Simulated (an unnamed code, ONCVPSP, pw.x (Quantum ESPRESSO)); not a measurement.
# pw.x on sc As: one setting changed

Potential: optimised norm-conserving Vanderbilt (ONCV), ONCVPSP 4.0.1.1 (patched build), PBEsol; core [Ar] 3d10, reference 4s2 4p3; waves: 4s: rc 1.70 bohr, ncon 4, nbas 8, qcut 4.8 1/bohr, 2 projectors, debl 3.8 Ha; 4p: rc 1.90 bohr, ncon 5, nbas 9, qcut 4.6 1/bohr, 1 projector; d scattering state at 0.44 Ha: rc 1.95 bohr, ncon 3, nbas 6, qcut 5.1 1/bohr, 2 projectors, debl 0.7 Ha; local part: polynomial inside 1.20 bohr (lpopt 4, dvloc0 0.5 Ha); core correction: none.

The reference run (k-mesh 12³, cutoffs 45/180 Ry, Fermi–Dirac 0.01 Ry, mixing_beta 0.4, conv_thr 1e-9, no spin) gives -0.18 GPa at 19.616 Å³/atom, where all-electron LAPW gives -0.40 GPa. This run, with its own iteration cap, changes conv_thr to 1.0, a wrong or extreme entry chosen on purpose.

```
&control
  calculation='scf', prefix='x', pseudo_dir='./', outdir='./tmp', tstress=.true., disk_io='none'
/
&system
  ibrav=0, nat=1, ntyp=1, ecutwfc=45, ecutrho=180, nbnd=9,
  occupations='smearing', smearing='fd', degauss=0.01
/
&electrons
  conv_thr=1, mixing_beta=0.4, electron_maxstep=70
/
ATOMIC_SPECIES
As 1.0 As.UPF
CELL_PARAMETERS angstrom
  2.69693296 0.00000000 0.00000000
  0.00000000 2.69693296 0.00000000
  0.00000000 0.00000000 2.69693296
ATOMIC_POSITIONS crystal
As 0.0000 0.0000 0.0000
K_POINTS automatic
12 12 12 0 0 0
```

```bash
pw.x < As.scf.in > As.scf.out
```

Task: How does the run end?

Result: It converges in 1 iterations; the free energy moves by +0.3 meV/atom and the pressure by -0.78 GPa. The result is not a property of the crystal.

```
Message from routine setup:
     using ibrav=0 with symmetry is DISCOURAGED, use correct ibrav instead
     lattice parameter (alat)  =       5.0965  a.u.
     unit-cell volume          =     132.3753 (a.u.)^3
     number of electrons       =         5.00
     number of Kohn-Sham states=            9
     kinetic-energy cutoff     =      45.0000  Ry
     charge density cutoff     =     180.0000  Ry
     scf convergence threshold =      1.0E+00
     Exchange-correlation= PBESOL
     number of k points=    84  Fermi-Dirac smearing, width (Ry)=  0.0100
     iteration #  1     ecut=    45.00 Ry     beta= 0.40
     the Fermi energy is     8.3912 ev
!    total energy              =     -12.67214283 Ry
     estimated scf accuracy    <       0.00232672 Ry
     smearing contrib. (-TS)   =      -0.00237814 Ry
     The total energy is F=E-TS. E is the sum of the following terms:
     one-electron contribution =       3.93094873 Ry
     hartree contribution      =       0.47005936 Ry
     xc contribution           =      -3.15280377 Ry
     ewald contribution        =     -13.91796901 Ry
     convergence has been achieved in   1 iterations
          total   stress  (Ry/bohr**3)                   (kbar)     P=       -9.66
     Message from routine punch:
     Nothing written, as per user request (disk_io='none')
```

The run took about 4.3 s on one core of a shared host (Neoverse-N1, 64 threads, 124 GiB, load 55).

The version of Quantum ESPRESSO was 7.5.
